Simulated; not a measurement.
# What moves the gap on the k mesh of LiBr?

```yaml
crystal:
  lattice:
    - [0.00000, 2.75479, 2.75479]
    - [2.75479, 0.00000, 2.75479]
    - [2.75479, 2.75479, 0.00000]
  atoms:
    - { symbol: Li, position: [0.00000, 0.00000, 0.00000] }
    - { symbol: Br, position: [0.50000, 0.50000, 0.50000] }
```

Atoms are numbered in the order listed.

The cell was built from the rocksalt type and relaxed in the same program, and has space group Fm-3m; it needn't be a known or the stable phase.

Level of theory: DFT, PBE, all-electron LAPW, scalar-relativistic.

Sampling and basis: a Γ-centred 12×12×12 k mesh, Fermi–Dirac smearing of 0.08 eV, basis error target 1 meV/atom, no spin polarisation.

Semilocal functionals give too small gaps.

In this reference run the gap on the k mesh is 4.91 eV. Each change below is made alone, on the same k mesh, with fractional coordinates held unless an atom is moved; x, y and z are the Cartesian axes.

**Question.** One change shifts the gap on the k mesh by -0.03 eV. Which?
A. volume scaled by 0.98
B. volume scaled by 1.04
C. volume scaled by 0.96
D. equal xy, yz and zx engineering shear strains of -4 %
E. volume scaled by 1.02
F. z strained by +1.5 % at fixed volume

**Answer.** F. The others give: volume scaled by 0.98, +0.09 eV; volume scaled by 1.04, -0.16 eV; equal xy, yz and zx engineering shear strains of -4 %, -0.25 eV; volume scaled by 1.02, -0.08 eV; volume scaled by 0.96, +0.18 eV.

Run times: 7 timed runs behind this (inputs of 2 atoms) took 4.3 to 12 s of wall time each (median 4.8 s), on one thread (processor not recorded). The program was a development build.
